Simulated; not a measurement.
Structure: a free-standing honeycomb monolayer of InSb, at its r2SCAN minimum. In-plane lattice: a = 4.630 Å, b = 4.630 Å, γ = 120.0°; thickness between the outer nuclei 0.72 Å. In has 3 Sb at 2.77 Å; Sb has 3 In at 2.77 Å.

3 runs of the program on this cell differ in the functional (and in the settings that go with it). Levels are in eV from each run's valence top; v1 is the last filled band, c1 the first empty one.

Run A, mean stress -0.2 N/m (compression positive):
```
point      v4     v3     v2     v1    c1    c2
    Γ  -10.39  -2.40  -0.01  -0.01  1.95  4.12
    M   -9.11  -5.56  -1.35  -0.48  2.54  3.56
    K   -8.86  -5.65  -2.73   0.00  2.57  5.83
```

Run B, mean stress -0.1 N/m (compression positive):
```
point      v4     v3     v2     v1    c1    c2
    Γ  -10.29  -2.32  -0.03  -0.03  1.35  3.47
    M   -9.01  -5.46  -1.32  -0.46  1.90  2.91
    K   -8.77  -5.55  -2.66   0.00  1.93  5.16
```

Run C, mean stress 0.0 N/m (compression positive):
```
point     v4     v3     v2     v1    c1    c2
    Γ  -9.67  -2.21   0.00   0.00  1.11  3.34
    M  -8.47  -5.13  -1.24  -0.46  1.59  2.65
    K  -8.24  -5.22  -2.51  -0.02  1.61  4.97
```

Question: Match the runs to r2SCAN, HSE06, PBE0.

Answer: A is PBE0, B is HSE06, C is r2SCAN. In order of the gap: r2SCAN 1.11, HSE06 1.35, PBE0 1.95 eV.

No spin polarisation. The prototype was imposed, so other structures may be more stable.

Spin-orbit coupling is left out, which matters wherever the heavy atoms make up the band edges.

The program warns that its thresholds are loose for a hybrid's stress.

Time and hardware: 6 timed runs behind this (inputs of 2 atoms) needed 5.6 to 33 s of wall time each (median 21 s), on 2 threads of AMD EPYC 7R13 (Zen 3), plus one NVIDIA H100 GPU for 4 of the runs. Among them: PBE band structure, 5.6 s on 2 threads; PBE0 single point, 33 s on one NVIDIA H100 GPU, with 2 threads. Each time covers all that its run computed. The hosts were shared, so the times are rough. The program was a development build.
